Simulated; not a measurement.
La on an S site in LaS, calculated

Level of theory: PBE, no spin polarisation, scalar-relativistic; plane waves to 420 eV (PAW set soft_2), k-mesh 3×3×3.

The relaxed host crystal (no gap at this level of theory):

```xyz
2
Lattice="0.0000 2.9414 2.9414 2.9414 0.0000 2.9414 2.9414 2.9414 0.0000" Properties=species:S:1:pos:R:3 pbc="T T T"
La    2.9414    2.9414    2.9414
S     0.0000    0.0000    0.0000
```

Supercell of 32 atoms, rows of the matrix [[-1,-1,-1],[3,-1,-1],[-1,-1,3]] times the cell vectors; La on an S site at (0.000, 0.000, 0.000) in fractions of the cell above. Atoms are relaxed at the host's cell.

Distances from the La atom (Å), by shell of the perfect crystal:

```csv
shell,perfect crystal,"relaxed, charge 0"
6 La,2.94,3.00
```

| charge | gap of the cell on the mesh (eV) |
| --- | --- |
| 0 | 0.00 |

Formation energy of the neutral defect: 8.04 eV, taking atoms from and to the elements' standard states (no corrections for gases), so it belongs to those chemical potentials alone.

Caveats: small supercell, so energies and levels can be off by tenths of an eV; the atoms kept the symmetry of the start, so a distorted state could lie lower.

Wall times, where recorded: PBE cell relaxation (2 atoms), 2.3 s; PBE single point (32 atoms), 12 s; PBE relaxation (32 atoms), 47 s. They ran on 8 threads of AMD EPYC 7R43 (Zen 3). This isn't a like-for-like benchmark. The machines were shared, and the program was a development build.
